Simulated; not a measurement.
## Polymorphs of Tl2SbBr2Cl

All numbers below come from DFT PBE, scalar-relativistic, plane waves, PAW. All cells share a 420 eV cutoff and Γ-centred k meshes spaced at most about 0.3 Å⁻¹ (about 0.25 or finer for metals, 2π included). No spin polarisation.

Energies over the elements count from the elements' standard structures at the same level (Cl₂ as a molecule), with no fitted energy shifts. The references include crystalline Br.

These are static total energies at zero pressure. The comparison covers the computed candidates alone. The k mesh leaves some 4 meV/atom of noise in the energy of each metallic cell. Weakly bound directions are ill-defined at this level, which has no dispersion term (P4mm, Amm2, P4/mmm), and this can change margins and order among such cells. Spin–orbit coupling, which can matter for Sb and Tl, is left out. Kohn–Sham gaps at this level usually fall short of measured ones. The missing spin–orbit coupling can work the other way here. The zero gap of R-3m, Pmm2, P4/mmm may come from the functional, which often closes small gaps. The reference form of Br is held partly by dispersion forces, which this level lacks.

Invented guesses were relaxed alike, and ends that match in structure were merged. ΔE counts from the first row. Coordination counts Br or Cl atoms around Sb and Tl (for each partner element, those within 1.25 times its shortest distance or 1.15 times the sum of covalent radii, where it is the nearest in units of that sum or under 1.3; a plus sign parts groups by distance over the sum of covalent radii; the shortest distance is added where it exceeds 1.18 times the sum of covalent radii; a slash parts the counts of unlike sites).

| # | reached from | type and space group | atoms | Å³/atom | coordination | ΔE (meV/atom) | gap on mesh (eV) |
| --- | --- | --- | --- | --- | --- | --- | --- |
| 1 | Ba2CuClO2 type (R-3m) | R-3m (No. 166) | 6 | 34.9 | Tl 6 from 3.2 Å, Sb 2 | 0 | 0.00 |
| 2 | random cell | P4mm (No. 99) | 6 | 40.0 | Tl 3 from 3.0 Å, Sb 4 | 60 | 0.18 |
| 3 | random cell | Pmm2 (No. 25) | 6 | 40.3 | Tl 4 from 3.2 Å/4 from 3.4 Å, Sb 2+2 | 65 | 0.00 |
| 4 | random cell | Amm2 (No. 38) | 6 | 50.9 | Tl 3, Sb 2 | 70 | 1.31 |
| 5 | random cell | P4/mmm (No. 123) | 6 | 39.1 | Tl 5 from 2.9 Å, Sb 2 | 124 | 0.00 |

The lowest: Space group R-3m (No. 166), trigonal, a = 4.104 Å, c = 43.113 Å. Tl is surrounded by 3 Cl at 3.19 Å and 3 Br at 3.27 Å; around Sb lie 2 Br at 2.79 Å; Br has 1 Sb at 2.79 Å and 3 Tl at 3.27 Å; around Cl lie 6 Tl at 3.19 Å. Its energy over the elements is −0.57 eV/atom. Whether it is stable depends on the other phases of the system, which aren't compared here. An observed structure of this formula, if there is one, may be missing.

```
Tl Sb Br Cl
1.0
     2.05180    1.18461   14.37111
    -2.05180    1.18461   14.37111
     0.00000   -2.36922   14.37111
Tl Sb Br Cl
2 1 2 1
Direct
  0.28380 0.28380 0.28380
  0.71620 0.71620 0.71620
  0.50000 0.50000 0.50000
  0.43531 0.43531 0.43531
  0.56469 0.56469 0.56469
  0.00000 0.00000 0.00000
```

The second: Space group P4mm (No. 99), tetragonal, a = 5.649 Å, c = 7.529 Å. Tl is surrounded by 2 Cl at 3.03 Å, 1 Br at 3.22 Å and 2 Sb at 3.80 Å; Sb has 4 Br at 2.91 Å and 4 Tl at 3.80 Å; around Br lie 2 Sb at 2.91 Å and 1 Tl at 3.22 Å; Cl is surrounded by 4 Tl at 3.03 Å. Counting Br or Cl atoms around Sb and Tl, the first has Tl 6 from 3.2 Å, Sb 2 and the second has Tl 3 from 3.0 Å, Sb 4. Cells relaxed within their symmetry can be saddle points.

```cif
data_structure
_symmetry_space_group_name_H-M 'P4mm'
_symmetry_Int_Tables_number 99
_cell_length_a 5.6492
_cell_length_b 5.6492
_cell_length_c 7.5287
_cell_angle_alpha 90.000
_cell_angle_beta 90.000
_cell_angle_gamma 90.000
_cell_volume 240.27
loop_
_atom_site_label
_atom_site_type_symbol
_atom_site_symmetry_multiplicity
_atom_site_Wyckoff_symbol
_atom_site_fract_x
_atom_site_fract_y
_atom_site_fract_z
_atom_site_occupancy
Tl1 Tl 2 c 0.00000 0.50000 0.92302 1
Sb1 Sb 1 b 0.50000 0.50000 0.26078 1
Br1 Br 2 c 0.00000 0.50000 0.35107 1
Cl1 Cl 1 a 0.00000 0.00000 0.77665 1
```

Some types were kept out of the candidates beforehand, so the set may lack a known form.
